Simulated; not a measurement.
All numbers below come from DFT PBE, scalar-relativistic, plane waves, PAW. All cells share a 420 eV cutoff and Γ-centred k meshes spaced at most about 0.3 Å⁻¹ (about 0.25 or finer for metals, 2π included). No spin polarisation.

These are static total energies at zero pressure.

Two forms of TiTeW₃ were relaxed alike.

A.

```cif
data_structure
_symmetry_space_group_name_H-M 'Pm-3m'
_symmetry_Int_Tables_number 221
_cell_length_a 4.6837
_cell_length_b 4.6837
_cell_length_c 4.6837
_cell_angle_alpha 90.000
_cell_angle_beta 90.000
_cell_angle_gamma 90.000
_cell_volume 102.75
loop_
_atom_site_label
_atom_site_type_symbol
_atom_site_symmetry_multiplicity
_atom_site_Wyckoff_symbol
_atom_site_fract_x
_atom_site_fract_y
_atom_site_fract_z
_atom_site_occupancy
Ti1 Ti 1 b 0.50000 0.50000 0.50000 1
Te1 Te 1 a 0.00000 0.00000 0.00000 1
W1 W 3 c 0.00000 0.50000 0.50000 1
```

B.

```cif
data_structure
_symmetry_space_group_name_H-M 'P4/mmm'
_symmetry_Int_Tables_number 123
_cell_length_a 4.6034
_cell_length_b 4.6034
_cell_length_c 4.8310
_cell_angle_alpha 90.000
_cell_angle_beta 90.000
_cell_angle_gamma 90.000
_cell_volume 102.37
loop_
_atom_site_label
_atom_site_type_symbol
_atom_site_symmetry_multiplicity
_atom_site_Wyckoff_symbol
_atom_site_fract_x
_atom_site_fract_y
_atom_site_fract_z
_atom_site_occupancy
Ti1 Ti 1 b 0.00000 0.00000 0.50000 1
Te1 Te 1 a 0.00000 0.00000 0.00000 1
W1 W 2 e 0.00000 0.50000 0.50000 1
W2 W 1 c 0.50000 0.50000 0.00000 1
```

Question: Which arrangement of the elements on these sites is preferred, and by what margin?

Answer: A is lower, by 251 meV/atom. The two share one framework of sites and differ in which element sits where. A has the antiperovskite type, space group Pm-3m (No. 221), 20.5 Å³/atom and no gap on its mesh; B has space group P4/mmm (No. 123), 20.5 Å³/atom and no gap. Counting Ti or W atoms around Te (for each partner element, those within 1.25 times its shortest distance or 1.15 times the sum of covalent radii, where it is the nearest in units of that sum or under 1.3; a plus sign parts groups by distance over the sum of covalent radii), A has Te 12 and B has Te 2+12. Even the lower one lies +1.95 eV/atom against the reference forms of the elements (uncorrected), so neither is stable at this level. In A, Ti is surrounded by 6 W at 2.34 Å; Te has 12 W at 3.31 Å; around W lie 2 Ti at 2.34 Å, 4 Te at 3.31 Å and 8 W at 3.31 Å. In B, Ti has 4 W at 2.30 Å and 2 Te at 2.42 Å; Te has 2 Ti at 2.42 Å and 12 W at 3.26–3.34 Å; W on a site of symmetry mmm has 2 Ti at 2.30 Å, 8 W at 3.26–3.34 Å and 4 Te at 3.34 Å; 1 more site not described. Both come from invented guesses. The lowest form computed isn't among them: it has space group P6/mmm (No. 191), 25.7 Å³/atom and lies 0.32 eV/atom below the best shown.

These runs have no spin–orbit coupling, which can matter for Te and W. Cells relaxed within their symmetry can be saddle points.
